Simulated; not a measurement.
## Energy ranking of Mg3CdSe4 structures

All numbers below come from DFT PBE, scalar-relativistic, plane waves, PAW. Settings: cutoff 420 eV, Γ-centred meshes spaced at most about 0.3 Å⁻¹, and about 0.25 Å⁻¹ or finer for metals (2π included), Gaussian smearing. No spin polarisation.

Formation energies are uncorrected and refer to the elements' standard structures at the same level.

These are static total energies at zero pressure. Only the structures computed here compete, so a lower one can exist. Kohn–Sham gaps at this level usually fall short of measured ones. The zero gap of Pm-3m may come from the functional, which often closes small gaps. The reference form of Se is held partly by dispersion forces, which this level lacks.

Invented guesses were relaxed alike, and ends that match in structure were merged. ΔE counts from the first row. Coordination counts Se atoms around Cd and Mg (those within 1.25 times the shortest such distance or 1.15 times the sum of covalent radii, 1.27 where that leaves under three). The ends were matched against large subsets of the Crystallography Open Database and the Materials Project, so a missing match doesn't prove that a structure is unreported.

```tsv
#	reached from	type and space group	atoms	Å³/atom	coordination	ΔE (meV/atom)	gap on mesh (eV)	in databases	checks
1	a cell proposed by chemical analogy	Pmn2_1 (No. 31)	16	27.6	Mg 4, Cd 4	0	2.03	no match	-
2	a cell proposed by chemical analogy	I-42m (No. 121)	8	27.6	Mg 4, Cd 4	3	1.97	no match	-
3	Mg and Cd ordered on zinc blende sites	P-43m (No. 215)	8	27.6	Mg 4, Cd 4	3	1.93	no match	no imaginary mode at Γ (other wave vectors untested)
4	Mg and Cd ordered on zinc blende sites	P-4m2 (No. 115)	8	27.6	Mg 4, Cd 4	4	1.87	no match	phonons real on a 2×2×1 q mesh, imaginary between its points (to 12i cm⁻¹, which can come from the interpolation)
5	Ga4BiAs3 type (Amm2)	Amm2 (No. 38)	8	27.6	Mg 4, Cd 4	4	1.78	no match	-
6	Mg and Cd ordered on rock salt sites	R-3m (No. 166)	8	21.6	Mg 6, Cd 6	60	1.00	no match	-
7	Mg and Cd ordered on rock salt sites	P4/mmm (No. 123)	8	21.7	Mg 6, Cd 6	62	0.39	no match	no imaginary mode on a 2×2×1 q mesh
8	Mg and Cd ordered on rock salt sites	I4/mmm (No. 139)	8	21.7	Mg 6, Cd 6	63	0.28	no match	-
9	Mg and Cd ordered on rock salt sites	Pm-3m (No. 221)	8	21.7	Mg 6, Cd 6	65	0.00	no match	no imaginary mode at Γ (other wave vectors untested)
```

The first two are tied within the noise. The first: Space group Pmn2_1 (No. 31), orthorhombic, a = 8.568 Å, b = 7.419 Å, c = 6.947 Å. Around Mg on a site of symmetry 1 lie 4 Se at 2.59–2.60 Å; around Mg on a site of symmetry m lie 4 Se at 2.59–2.60 Å; Cd has 4 Se at 2.68–2.69 Å; Se on a site of symmetry m is surrounded by 3 Mg at 2.59–2.60 Å and 1 Cd at 2.69 Å; around Se on a second site of symmetry m lie 3 Mg at 2.60 Å and 1 Cd at 2.68 Å; 1 more site not described. Its energy over the elements is −1.102 eV/atom. Whether it is stable depends on the other phases of the system, which aren't compared here. An observed structure of this formula, if there is one, may be missing.

```
Mg Cd Se
1.0
     8.56787    0.00000    0.00000
     0.00000    7.41882    0.00000
     0.00000    0.00000    6.94738
Mg Cd Se
6 2 8
Cartesian
  2.1432 2.4761 6.9362
  6.4246 2.4761 6.9362
  0.0000 1.2465 3.4649
  4.2839 6.1724 6.9386
  6.4272 4.9427 3.4625
  2.1407 4.9427 3.4625
  4.2839 1.2334 3.4723
  0.0000 6.1854 6.9460
  4.2839 1.2276 6.1590
  0.0000 1.3003 6.0645
  2.0933 2.4998 2.5888
  6.4746 2.4998 2.5888
  2.1906 4.9190 6.0625
  6.3772 4.9190 6.0625
  0.0000 6.1912 2.6854
  4.2839 6.1185 2.5908
```

The second: Space group I-42m (No. 121), tetragonal, a = 6.044 Å, c = 12.083 Å. Mg on a site of symmetry -4 is surrounded by 4 Se at 2.60 Å; Mg on a site of symmetry -42m has 4 Se at 2.59 Å; Cd has 4 Se at 2.68 Å; Se has 3 Mg at 2.59–2.60 Å and 1 Cd at 2.68 Å. Counting Se atoms around Cd and Mg, the first and the second both have Mg 4, Cd 4. Shaken at random and relaxed again, row 4 came back. Shaken at random and relaxed again, row 6 came back. Shaken at random and relaxed again, row 7 came back. Shaken at random and relaxed again, row 8 came back. Cells without such a test can be saddle points.
